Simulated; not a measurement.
TiOTe (Janus 1T monolayer), relaxed with r2SCAN. In-plane lattice: a = 3.326 Å, b = 3.326 Å, γ = 120.0°; thickness between the outer nuclei 2.64 Å. Ti has 3 O at 2.02 Å and 3 Te at 2.77 Å; O has 3 Ti at 2.02 Å; Te has 3 Ti at 2.77 Å.

The axes x, y and z are those of this cell:
```
CELL_PARAMETERS angstrom
3.32596 0.00000 0.00000
-1.66298 2.88037 0.00000
0.00000 0.00000 29.99687
ATOMIC_POSITIONS crystal
Ti 0.00000 0.00000 0.31514
O 0.33333 0.66667 0.33647
Te 0.66667 0.33333 0.24848
```
Two periodic directions, a and b.

Unstrained: With HSE06 the valence top lies at Γ and the conduction bottom at Γ–K (0.77 of the way from Γ), 0.391 eV higher; the smallest vertical gap, at Γ–M (0.20 of the way from Γ), is 1.150 eV. Meshes: HSE06 6×6×1. Strains are changes of length per length. After each strain the atoms were relaxed again with r2SCAN within the symmetry that the strain leaves, so tilts or polar shifts that break it weren't tested; points keep the names that they have in the unstrained zone. The calculation is spin-unpolarised, and the structure need not be a phase that has been made.

(1) Apply in-plane biaxial +2.5 %. How far does the gap move, against the unstrained cell?

(2) Estimate what in-plane biaxial +3.0 % does to the gap.

Results:

(1) HSE06: the gap goes from 0.391 to 0.539 eV (+0.148 eV); the edges go from Γ → Γ–K (0.77) to Γ → K.

(2) HSE06: the gap goes from 0.391 to 0.557 eV (+0.166 eV); the edges go from Γ → Γ–K (0.77) to Γ → K.

Spin-orbit coupling is left out, which matters wherever the heavy atoms make up the band edges.

Where an edge lies off the special points, it is a point of the mesh or the k point where a search put PBE's edge or least direct gap, reused for the other functionals, whose own edges may lie a little apart.

The meshes of the hybrids are coarse, so their gaps aren't converged to the digits shown.

For some runs the program warns that the potential is rough where the density is thin, which bears on empty states near the vacuum.

Timing: 3 timed runs behind this (HSE06 single point; inputs of 3 atoms) needed 4.6 to 5 min of wall time each, on 4 threads of Intel Xeon at 2.5 GHz (Skylake/Cascade Lake). Launch command: `dft run input.yaml --threads 4 --pin off --max-ram 5529MiB --backend cpu --events-out ev --progress --plain --runs-dir out`. The hosts were shared with other jobs. The program was a development build.
